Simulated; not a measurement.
# 6 guesses for ScAl₃ and where they end

Level of theory: DFT PBE, scalar-relativistic, plane waves, PAW. Settings: cutoff 420 eV, Γ-centred meshes spaced at most about 0.3 Å⁻¹, and about 0.25 Å⁻¹ or finer for metals (2π included), Gaussian smearing. No spin polarisation in the final relaxations.

Each guess was relaxed in cell and atoms at zero pressure, within the symmetry of its start. All energies are static (0 K, no zero-point motion). Coordination counts all near atoms (those within 1.25 times the shortest distance at each site; a plus sign parts nearer from farther groups; a slash parts the counts of unlike sites).

| guess | made from | start group | V start (Å³/atom) | end group | V end (Å³/atom) | coordination at the end | gap on mesh (eV) | E over the lowest end (meV/atom) |
| --- | --- | --- | --- | --- | --- | --- | --- | --- |
| 1 | random cell | P6/mmm | 18.5 | P6/mmm | 20.0 | Sc 8, Al 8 | 0 | 559 |
| 2 | LiZn3 type | P-6m2 | 17.7 | ? | ? | ? | ? | ? |
| 3 | LiHg3 type | Fm-3m | 15.5 | Fm-3m (BiF3 (D0_3)) | 18.0 | Sc 8+6, Al 8+6 | 0 | 358 |
| 4 | Si3H type | P-3m1 | 21.8 | P-3m1 | 22.1 | Sc 4+3, Al 7/8 | 0 | 557 |
| 5 | TbTl3 type | Pm-3m | 13.6 | Pm-3m (Cu3Au (L1_2)) | 17.3 | Sc 12, Al 12 | 0 | 0 |
| 6 | LiCd3 type | P6_3/mmc | 15.4 | P6_3/mmc (Ni3Sn (D0_19)) | 17.5 | Sc 12, Al 12 | 0 | 50 |

Guess 2 as it starts:

```xyz
4
Lattice="2.9592 0.0000 0.0000 -1.4796 2.5627 0.0000 0.0000 0.0000 9.3349" Properties=species:S:1:pos:R:3 pbc="T T T"
Sc    0.0000    0.0000    0.0000
Al    0.0000    0.0000    4.6674
Al    1.4796    0.8542    2.3280
Al    1.4796    0.8542    7.0069
```

Task: Fill in the missing row: what does this guess relax into, and where does it rank?

Result: It ends in Sc and Al ordered on hcp sites, space group P-6m2 (No. 187), with a = 3.048 Å, c = 9.207 Å, 18.5 Å³/atom and no gap; its coordination is Sc 12, Al 12. It lies 0.38 eV/atom over the lowest end, above guess 3 and below guess 4. Counting all near atoms, this end and the lowest (guess 5) both have Sc 12, Al 12.

```cif
data_structure
_symmetry_space_group_name_H-M 'P-6m2'
_symmetry_Int_Tables_number 187
_cell_length_a 3.0485
_cell_length_b 3.0485
_cell_length_c 9.2074
_cell_angle_alpha 90.000
_cell_angle_beta 90.000
_cell_angle_gamma 120.000
_cell_volume 74.10
loop_
_atom_site_label
_atom_site_type_symbol
_atom_site_symmetry_multiplicity
_atom_site_Wyckoff_symbol
_atom_site_fract_x
_atom_site_fract_y
_atom_site_fract_z
_atom_site_occupancy
Sc1 Sc 1 a 0.00000 0.00000 0.00000 1
Al1 Al 1 b 0.00000 0.00000 0.50000 1
Al2 Al 2 i 0.66667 0.33333 0.25989 1
```

Energies over the elements count from the elements' standard structures at the same level, with no fitted energy shifts.

Task: Is the lowest end bound against the elements?

Result: Yes: its formation energy is −0.45 eV/atom. A negative formation energy is needed for stability but isn't enough: competing phases decide.

The k mesh leaves some 4 meV/atom of noise in the energy of each metallic cell. Cells relaxed within their symmetry can be saddle points. A lower structure may well exist outside this small set. Some structure types and database cells were kept out of the candidates from the start, so a known form may be missing.

The lowest end is the L1₂ structure, the form ScAl₃ is known to adopt. Coordination number alone doesn't explain the ranking, since guesses 2, 5 and 6 all end with twelve neighbours around each site. What differs is who the neighbours are. In L1₂ and D0₁₉ every Sc is surrounded by Al only, which favours Sc d–Al p bonding, and the 50 meV/atom between them reflects the stacking of similarly ordered layers. Guess 2 instead gathers Sc into whole layers, with Sc–Sc contacts of 3.048 Å, shorter than in the metal, while the Al layers are stretched to the same spacing. Lost Sc–Al contacts and this misfit probably account for most of its penalty. Order isn't sufficient either: D0₃ also keeps Sc atoms apart, yet its bcc-like packing is costly.

Energy rises with final volume throughout, except that guesses 1 and 4 are effectively tied despite different volumes. Both lie above the elements, whereas the layered end of guess 2 remains weakly bound against them.

Run times: 6 of the runs behind this (PBE cell relaxation; inputs of 4 to 8 atoms) needed 21 s to 2.7 min of wall time each (median 66 s), on one thread of Intel Xeon Platinum 8259CL (Skylake/Cascade Lake). Launch command: `dft run input.yaml --threads 1 --pin off --max-ram 2560MiB --backend cpu --events-out ev --progress --plain --runs-dir out`. The hosts were shared, so the times are rough. The program was a development build.
